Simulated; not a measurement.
Computed with DFT PBE, scalar-relativistic, plane waves, PAW. All cells share a 420 eV cutoff and Γ-centred k meshes spaced at most about 0.3 Å⁻¹ (about 0.25 or finer for metals, 2π included). No spin polarisation in the final relaxations.

All energies are static (0 K, no zero-point motion). All come from trial cells, and lower structures may exist.

Question: Order these relaxed structures of K2ZrO2 by energy, lowest first, with the energy over the lowest of them.
A.

```
CELL_PARAMETERS angstrom
-1.87866 1.87866 7.55708
1.87866 -1.87866 7.55708
1.87866 1.87866 -7.55708
ATOMIC_POSITIONS crystal
K 0.67343 0.67343 0.00000
K 0.32657 0.32657 0.00000
Zr 0.00000 0.00000 0.00000
O 0.13056 0.13056 0.00000
O 0.86944 0.86944 0.00000
```

B.

```
CELL_PARAMETERS angstrom
3.93137 0.00000 0.00000
-1.96568 3.40467 0.00000
0.00000 0.00000 11.80205
ATOMIC_POSITIONS crystal
K 0.33333 0.66667 0.26227
K 0.66667 0.33333 0.73773
Zr 0.00000 0.00000 0.00000
O 0.00000 0.00000 0.16549
O 0.00000 0.00000 0.83451
```

C.

```
CELL_PARAMETERS angstrom
3.35277 0.00000 0.00000
-1.67639 2.90359 0.00000
0.00000 0.00000 10.23637
ATOMIC_POSITIONS crystal
K 0.66667 0.33333 0.29839
K 0.33333 0.66667 0.70161
Zr 0.00000 0.00000 0.00000
O 0.33333 0.66667 0.11433
O 0.66667 0.33333 0.88567
```

D.

```
CELL_PARAMETERS angstrom
6.11578 0.00000 0.00000
0.00000 6.11578 0.00000
0.00000 0.00000 5.32107
ATOMIC_POSITIONS crystal
K 0.83451 0.33451 0.50000
K 0.66549 0.83451 0.50000
K 0.33451 0.16549 0.50000
K 0.16549 0.66549 0.50000
Zr 0.50000 0.50000 0.00000
Zr 0.00000 0.00000 0.00000
O 0.73668 0.23668 0.00000
O 0.76332 0.73668 0.00000
O 0.26332 0.76332 0.00000
O 0.23668 0.26332 0.00000
```

Answer: C (0 meV/atom), A (192 meV/atom), B (283 meV/atom), D (354 meV/atom). Forms: C P-3m1; A I4/mmm; B P-3m1; D P4/mbm. Counting O atoms around K and Zr (those within 1.25 times the shortest such distance or 1.15 times the sum of covalent radii): C has K 3, Zr 6; A has K 5, Zr 2; B has K 3, Zr 2; D has K 2, Zr 4.

Weakly bound directions are ill-defined at this level, which has no dispersion term (P-3m1 at 31.6 Å³/atom), and this can change margins and order among such cells. Cells relaxed within their symmetry can be saddle points. Some structure types and database cells were kept out of the candidates from the start, so a known form may be missing.

Cost: 4 of the runs behind this (PBE cell relaxation; inputs of 5 to 10 atoms) took 42 s to 3.6 min of wall time each, on one thread of Intel Xeon Platinum 8259CL (Skylake/Cascade Lake). Launch command: `dft run input.yaml --threads 1 --pin off --max-ram 2560MiB --backend cpu --events-out ev --progress --plain --runs-dir out`. The hosts were shared with other jobs. The program was a development build.
